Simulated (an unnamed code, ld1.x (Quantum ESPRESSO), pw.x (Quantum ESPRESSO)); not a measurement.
From atom to crystal: PAW potential for Co

- Element: cobalt
- Generator: ld1.x (Quantum ESPRESSO) 7.5
- Type: PAW
- Functional: PBE
- Relativity: scalar-relativistic
- Frozen core: [Ar]
- Valence charge: 9
- Reference configuration: 3d7 4s1.75 4p0 (charge +0.25)
- Partial waves: 4s (bound): rcut 1.85, rcutus 2.35 bohr; 4s channel at -0.2 Ry: rcut 1.85, rcutus 2.35 bohr; 4p (bound, empty): rcut 1.80, rcutus 2.45 bohr; 4p channel at 0.85 Ry: rcut 1.80, rcutus 2.45 bohr; 3d (bound): rcut 1.40, rcutus 1.75 bohr; 3d channel at 1.3 Ry: rcut 1.40, rcutus 1.75 bohr
- Local potential: all-electron potential smoothed inside 2.25 bohr (lloc = -1)
- Core correction: Bessel-smoothed model core, default radius (core density twice the valence density)
- Augmentation charge: BG, radius 1.25 bohr

Crystal test: bcc Co in pw.x 7.5, no spin, 17³ k-points, Fermi–Dirac smearing 0.01 Ry, cutoffs 70/560 Ry. The lattice is a test structure that the element need not adopt, and mesh and smearing are coarse. Spin polarisation and strong correlation are left out, which matters for this element.

pw.x input:

```
&control
  calculation='scf', prefix='x', pseudo_dir='./', outdir='./tmp', tstress=.true., disk_io='none'
/
&system
  ibrav=0, nat=1, ntyp=1, ecutwfc=70, ecutrho=560, nbnd=12,
  occupations='smearing', smearing='fd', degauss=0.01
/
&electrons
  conv_thr=1e-09, mixing_beta=0.4, electron_maxstep=70
/
ATOMIC_SPECIES
Co 1.0 Co.UPF
CELL_PARAMETERS angstrom
  -1.38461036 1.38461036 1.38461036
  1.38461036 -1.38461036 1.38461036
  1.38461036 1.38461036 -1.38461036
ATOMIC_POSITIONS crystal
Co 0.0000 0.0000 0.0000
K_POINTS automatic
17 17 17 0 0 0
```

```bash
pw.x < Co.scf.in > Co.scf.out
```

Q: How does the run end?

A: Failed (c_bands: too many bands are not converged). The largest radius (2.45 bohr) exceeds half the bond length (2.27 bohr), so the spheres overlap, which is one possible source of error among others. Atomic configuration tests: test run stopped at test 4 of 7 (negative rho). The log shows:

```
Message from routine setup:
     using ibrav=0 with symmetry is DISCOURAGED, use correct ibrav instead
     lattice parameter (alat)  =       4.5320  a.u.
     unit-cell volume          =      71.6538 (a.u.)^3
     number of electrons       =         9.00
     number of Kohn-Sham states=           12
     kinetic-energy cutoff     =      70.0000  Ry
     charge density cutoff     =     560.0000  Ry
     scf convergence threshold =      1.0E-09
     Exchange-correlation= SLA  PW   PBX  PBC
     number of k points=   165  Fermi-Dirac smearing, width (Ry)=  0.0100
     iteration #  1     ecut=    70.00 Ry     beta= 0.40
     negative rho (up, down):  3.491E+02 0.000E+00
     total energy              =  -12790.80451334 Ry
     estimated scf accuracy    <   15329.99906571 Ry
     iteration #  2     ecut=    70.00 Ry     beta= 0.40
     c_bands:  1 eigenvalues not converged
     c_bands:  1 eigenvalues not converged
     c_bands:  1 eigenvalues not converged
     c_bands:  1 eigenvalues not converged
     [... 112 repeated lines left out ...]
     negative rho (up, down):  7.462E+02 0.000E+00
     total energy              =  -24257.05916328 Ry
     estimated scf accuracy    <    7435.36508440 Ry
     iteration #  3     ecut=    70.00 Ry     beta= 0.40
     [... 159 repeated lines left out ...]
     negative rho (up, down):  7.604E+02 0.000E+00
     total energy              =  -23774.95500808 Ry
     estimated scf accuracy    <     691.41259210 Ry
     iteration #  4     ecut=    70.00 Ry     beta= 0.40
     [... 42 repeated lines left out ...]
     negative rho (up, down):  8.347E+02 0.000E+00
     total energy              =  -22812.71664993 Ry
     estimated scf accuracy    <       0.00861146 Ry
     iteration #  5     ecut=    70.00 Ry     beta= 0.40
     [... 2 repeated lines left out ...]
     Error in routine c_bands (1):
     too many bands are not converged
```
